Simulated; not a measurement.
The elements of this relaxed trial crystal are hidden behind letters.

```
lattice vectors (Å)
   0.0000    5.2204    5.2204
   5.2204    0.0000    5.2204
   5.2204    5.2204    0.0000
fractional positions
X 0.2500 0.2500 0.2500
X 0.7500 0.7500 0.7500
Z 0.0000 0.0000 0.0000
Q 0.7637 0.2363 0.2363
Q 0.2363 0.7637 0.2363
Q 0.2363 0.2363 0.7637
Q 0.2363 0.7637 0.7637
Q 0.7637 0.2363 0.7637
Q 0.7637 0.7637 0.2363
```

The calculation used an electronic-structure code, DFT PBE, scalar-relativistic, plane waves, PAW. Cutoff 420 eV, Γ-centred 4×4×4 mesh (9-atom cell), Gaussian smearing of 0.02 eV, no spin polarisation.

| Item | Value |
| --- | --- |
| Space group | Fm-3m (No. 225) |
| Conventional cell | a = 10.441 Å |
| Volume per atom | 31.62 Å³ |
| Density | 3.28 g/cm³ |
| Formation energy | −2.031 eV/atom |
| Gap on the 4×4×4 mesh of the 9-atom cell | 4.16 eV |

Energies are uncorrected and count from the elements' standard states at the same level.

Question: X is an s-block element of period 5, Z is a d-block element of period 6 and Q is a p-block element of period 3. Which elements are they?

Answer: X = Rb, Z = Hf, Q = Cl, so the formula is Rb2HfCl6. Density times volume gives a mean mass of 3.28 × 31.62/1.6605 = 62.5 u per atom, and this set has 62.5 u. Rb has 12 Cl at 3.69 Å; Hf has 6 Cl at 2.47 Å; around Cl lie 1 Hf at 2.47 Å, 4 Cl at 3.49 Å and 4 Rb at 3.69 Å. Other sets within the hints have nearly the same mass, so mass alone doesn't settle it; this one was computed.

Spin–orbit coupling, which can matter for Hf, is left out. Kohn–Sham gaps at this level usually fall short of measured ones. Symmetry constrained the relaxation, so the result can be a saddle point.

Wall-clock times with 9 atoms in the input, where recorded: PBE single point, 6.1 s; PBE cell relaxation (2 runs), 15 to 42 s each. They ran on one thread of Intel Xeon Platinum 8488C (Sapphire Rapids). Launch command: `dft run input.yaml --threads 1 --pin off --max-ram 2560MiB --backend cpu --events-out ev --progress --plain --runs-dir out`. The times give a sense of scale, and aren't a controlled comparison. The hosts were shared, so the times are rough. The program was a development build.
